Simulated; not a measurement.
input.yaml

```yaml
crystal:
  lattice:
    - [14.0, 0.0, 0.0]
    - [0.0, 14.4, 0.0]
    - [0.0, 0.0, 14.8]
  atoms:
    - { symbol: As, position: [0.5, 0.5, 0.5], spin: 3.0 }
  symmetry: { detect: false, time_reversal: true }
hamiltonian:
  xc: lda
  pseudopotentials:
    kind: paw
    paw:
      As: "pseudopotentials/As.paw"
basis:
  ecutwfc: 420
  fft_grid_basis: typed
kpoints:
  mp_grid: { grid: [1, 1, 1], shift: [0, 0, 0] }
magnetization:
  spin_polarized: true
scf:
  occupations: { method: fermi_dirac, width: 0.01 }
```

Terminal output

```
Warning: the record states the generating functional pbe (its physics header spells it `PBE`), which answers neither for hamiltonian.xc's functional nor for the lda family's — results may be inconsistent (PPs are generated against a specific XC)
Engine: dft, x86_64-unknown-linux-gnu
Pseudopotentials: kind: paw
Pseudopotential: As, paw, valence charge 15, recommended cutoff 420 eV (normal) 
Functional definition: SPW92
  exchange = slater_x
  correlation = pw_c
Crystal: 1 atoms, lattice volume = 2983.680 Å³
Basis set: ecut = 420 eV, 58327 PW (Γ)
Bands: 13, of which v1, the nominal top of the filled ones, is band 8 counted from 1 (7 counted from 0)
Symmetry: 1 space group operations
k-points: 1
Non-local potential: As, projectors of the file, l = 0: 2, l = 1: 2, l = 2: 3, l = 3: 1
PAW form: soft (Blöchl's): semilocal exchange-correlation on the pseudo side does not see the compensation charge
PAW frozen core: As, regenerated for the run's functional, and the local potential with it (the file was generated under x = pbe(κ = 0.804, μ = 0.2195149727645171), c = pbe(β = 0.06672455060314922))
PAW one-centre angular grid: As, 590 points (default); XC on 64 Gauss nodes
Initial density: superposition of atomic densities (neutral atoms: chi_scale 0, normalization atom)
Starting moments: Σ|m| = 3 μB on 1 of 1 site
Initial wavefunctions: pseudopotential atomic-orbital guess
Functional: x = slater, c = lda
iter 1 solved again at ethr=1.19e-4 eV; its pass at ethr=3.10e-3 eV (dr2=1.79e-2 eV) is discarded
SCF iter   1: F=—  HF=-4767.966779 eV  |F-HF|=—  |Δ(HF+E_count)|=         —  Δρ=1.99e-2 (↑1.99e-2 ↓1.98e-2)  dr2=2.00e-2  dr2_m=1.08e1  M=3.000 μB ∫|m|=3.013 μB  β_m=0.30  ethr=1.19e-4  ⟨swp⟩=1.0  Hψ=205  notcnv=0
spin=Collinear: Resta preconditioning applied to the charge; magnetization (m = ρ↑ − ρ↓) channel mixes plain (no charge-response kernel on spin).
SCF iter   2: F=—  HF=-4768.807859 eV  |F-HF|=—  |Δ(HF+E_count)|=   8.41e-1  Δρ=1.40e-2 (↑1.40e-2 ↓1.39e-2)  dr2=5.92e-3  dr2_m=5.33e0  M=3.000 μB ∫|m|=3.016 μB  β_m=1.00  ethr=1.19e-4  ⟨swp⟩=3.0  Hψ=56  notcnv=0
spin-set hold released at iteration 2 (site moments show no strong build): the magnetisation degrees of freedom join the quasi-Newton model from the next iteration; the mixer history was kept
SCF iter   3: F=—  HF=-4767.825243 eV  |F-HF|=—  |Δ(HF+E_count)|=   9.83e-1  Δρ=5.42e-4 (↑5.42e-4 ↓3.15e-4)  dr2=1.99e-3  dr2_m=5.00e-3  M=3.000 μB ∫|m|=3.017 μB  β_m=0.30  ethr=3.95e-5  ⟨swp⟩=4.5  Hψ=84  notcnv=0
SCF iter   4: F=—  HF=-4769.676892 eV  |F-HF|=—  |Δ(HF+E_count)|=    1.85e0  Δρ=2.54e-4 (↑2.54e-4 ↓6.08e-5)  dr2=1.92e-3  dr2_m=5.76e-4  M=3.000 μB ∫|m|=3.024 μB  β_m=0.60  ethr=1.33e-5  ⟨swp⟩=5.5  Hψ=90  notcnv=0
SCF iter   5: F=—  HF=-4769.678866 eV  |F-HF|=—  |Δ(HF+E_count)|=   1.97e-3  Δρ=6.36e-5 (↑6.36e-5 ↓4.17e-5)  dr2=1.92e-5  dr2_m=6.99e-5  M=3.000 μB ∫|m|=3.024 μB  β_m=0.76  ethr=1.28e-5  ⟨swp⟩=4.0  Hψ=58  notcnv=0
SCF iter   6: F=—  HF=-4769.679561 eV  |F-HF|=—  |Δ(HF+E_count)|=   6.96e-4  Δρ=3.03e-5 (↑3.03e-5 ↓9.83e-6)  dr2=6.47e-5  dr2_m=5.05e-6  M=3.000 μB ∫|m|=3.024 μB  β_m=0.66  ethr=1.28e-7  ⟨swp⟩=3.0  Hψ=56  notcnv=0
SCF iter   7: F=—  HF=-4769.679473 eV  |F-HF|=—  |Δ(HF+E_count)|=   8.84e-5  Δρ=1.51e-6 (↑1.12e-6 ↓1.51e-6)  dr2=1.32e-7  dr2_m=3.46e-8  M=3.000 μB ∫|m|=3.024 μB  β_m=0.66  ethr=1.28e-7  ⟨swp⟩=2.5  Hψ=52  notcnv=0
SCF iter   8: F=—  HF=-4769.679473 eV  |F-HF|=—  |Δ(HF+E_count)|=   6.36e-8  Δρ=4.01e-7 (↑4.01e-7 ↓3.46e-7)  dr2=5.00e-10  dr2_m=3.68e-9  M=3.000 μB ∫|m|=3.024 μB  β_m=0.83  ethr=6.67e-10  ⟨swp⟩=2.5  Hψ=53  notcnv=0
iter 9 did not close the SCF: its close was put off for the exchange–correlation potential of the local minority spin (scf_convergence_deferred on its scf_iter line)
SCF iter   9: F=-4769.679473 eV  HF=-4769.679473 eV  |F-HF|=7.55e-11  |Δ(HF+E_count)|=   4.83e-9  Δρ=1.75e-8 (↑1.75e-8 ↓5.89e-9)  dr2=7.47e-12  dr2_m=1.61e-12  M=3.000 μB ∫|m|=3.024 μB  β_m=0.78  ethr=3.33e-12  ⟨swp⟩=3.0  Hψ=54  notcnv=0
Mixer restart at iter 9: flushing history
SCF iter  10: F=—  HF=-4769.679470 eV  |F-HF|=—  |Δ(HF+E_count)|=         —  Δρ=5.35e-9 (↑3.03e-9 ↓5.35e-9)  dr2=9.01e-13  dr2_m=2.36e-13  M=3.000 μB ∫|m|=3.024 μB  β_m=0.78  ethr=1.74e-8  ⟨swp⟩=2.0  Hψ=34  notcnv=0
iter 11 did not close the SCF: its close was put off for the readings that it lacked (scf_convergence_deferred on its scf_iter line)
SCF iter  11: F=-4769.679470 eV  HF=-4769.679470 eV  |F-HF|=2.73e-12  |Δ(HF+E_count)|=  7.69e-10  Δρ=1.48e-9 (↑1.05e-9 ↓1.48e-9)  dr2=9.09e-14  dr2_m=2.08e-14  M=3.000 μB ∫|m|=3.024 μB  β_m=0.75  ethr=1.00e-12  ⟨swp⟩=2.5  Hψ=49  notcnv=0
iter 12 did not close the SCF: its close was put off for the readings that it lacked (scf_convergence_deferred on its scf_iter line)
SCF iter  12: F=-4769.679470 eV  HF=-4769.679470 eV  |F-HF|=9.09e-13  |Δ(HF+E_count)|=   1.65e-9  Δρ=3.74e-10 (↑3.30e-10 ↓3.74e-10)  dr2=6.57e-15  dr2_m=1.88e-15  M=3.000 μB ∫|m|=3.024 μB  β_m=0.77  ethr=1.00e-12  ⟨swp⟩=1.0  Hψ=60  notcnv=0
iter 13 did not close the SCF: its close was put off for the readings that it lacked (scf_convergence_deferred on its scf_iter line)
SCF iter  13: F=-4769.679470 eV  HF=-4769.679470 eV  |F-HF|=1.82e-12  |Δ(HF+E_count)|=  1.82e-12  Δρ=1.71e-10 (↑1.44e-10 ↓1.71e-10)  dr2=2.20e-15  dr2_m=2.26e-16  M=3.000 μB ∫|m|=3.024 μB  β_m=0.75  ethr=1.00e-12  ⟨swp⟩=1.0  Hψ=60  notcnv=0
iter 14 did not close the SCF: its close was put off for the readings that it lacked (scf_convergence_deferred on its scf_iter line)
SCF iter  14: F=-4769.679470 eV  HF=-4769.679470 eV  |F-HF|=9.09e-13  |Δ(HF+E_count)|=  2.73e-12  Δρ=3.67e-11 (↑2.85e-11 ↓3.67e-11)  dr2=6.72e-17  dr2_m=8.42e-18  M=3.000 μB ∫|m|=3.024 μB  β_m=0.71  ethr=1.00e-12  ⟨swp⟩=1.0  Hψ=60  notcnv=0
iter 15 did not close the SCF: its close was put off for the readings that it lacked (scf_convergence_deferred on its scf_iter line)
SCF iter  15: F=-4769.679470 eV  HF=-4769.679470 eV  |F-HF|=1.82e-12  |Δ(HF+E_count)|=  9.09e-13  Δρ=1.04e-11 (↑8.19e-12 ↓1.04e-11)  dr2=5.47e-18  dr2_m=1.23e-18  M=3.000 μB ∫|m|=3.024 μB  β_m=0.85  ethr=1.00e-12  ⟨swp⟩=1.0  Hψ=60  notcnv=0
SCF iter  16: F=-4769.679470 eV  HF=-4769.679470 eV  |F-HF|=0.00e0  |Δ(HF+E_count)|=  9.09e-13  Δρ=1.91e-12 (↑1.91e-12 ↓1.00e-12)  dr2=3.94e-19  dr2_m=2.34e-20  M=3.000 μB ∫|m|=3.024 μB  ethr=1.00e-12  ⟨swp⟩=1.0  Hψ=60  notcnv=0
SCF 1 converged in 16 iterations: F = -4769.679470 eV  dr2 = 3.94e-19
iteration 16: the least curvature of the free energy that was read at this close is 0.811 (0.985 in the run's own bands): not negative
SCF converged after 16 iterations
Magnetization: 3.0000 μB (9.0000 up, 6.0000 down)
Absolute magnetization: 3.0041 μB (∫|ρ↑−ρ↓|, with the PAW one-centre terms)
Spin contamination: 0.0005 ħ² per cell (⟨S²⟩ above its minimum at these occupations)
Per-site moments (μB) at R_I (Å): [(2.9999895353537083, 5.775)]
Free energy (F): -4769.679470 eV
Harris-Foulkes:  -4769.679470 eV  (|F-HF|=0.00e0)
Internal energy: -4769.679470 eV  (E = F + TS)
E sigma→0 (E₀):  -4769.679470 eV
Fermi energy:    -4.893694 eV
--- Per-component energies (eV) ---
  E_band       = -450.628867
  E_kinetic    = 101.421777
  E_local      = -4079.841625  (includes V_loc(G=0)·N_el)
  E_nonlocal   = -666.503798
  E_hartree    = 2020.218693
  E_xc         = -76.041655
  E_vxc        = -75.859490  (∫ρ·V_xc dr)
  E_paw        = -1751.988297  (= ΣΔE_a)
  E_vpaw       = 229.716876  (= ΣTr[D̂ρ^β])
  E_aug_tail   = 0.000009  (compensation charges beyond the density's cutoff)
  E_ewald      = -319.019804
  E_core_change = 2.075230  (= ΣΔE_core)
  E_smearing   = -0.000000  (= −TS)
  E_closure    = -0.000000  (closes the sum)
  Σ components = -4769.679470   (vs F -4769.679470, Δ=0.00e0)
--- Band table (eV) ---
  k-point 0 ↑: bands = ["-40.6149", "-40.6149", "-40.6149", "-40.6149", "-40.6149", "-15.2147", "-5.8448", "-5.8448", "-5.8448", "-0.4504", "0.3638", "0.5450", "0.5760"]
  k-point 0 ↓: bands = ["-40.3194", "-40.3194", "-40.3194", "-40.3194", "-40.3194", "-13.2082", "-3.9426", "-3.9426", "-3.9426", "-0.2249", "0.4812", "0.6253", "0.6604"]
```

Command:

```sh
dft run input.yaml --threads 4 --pin off --max-ram 8192MiB --backend cpu --events-out ev --progress --plain --runs-dir out
```

On 4 threads of Intel(R) Xeon(R) Platinum 8259CL CPU @ 2.50GHz (Skylake/Cascade Lake) (shared host) this took about 14 s of wall time and 48 s of CPU time, with 1.5 GiB at the peak.
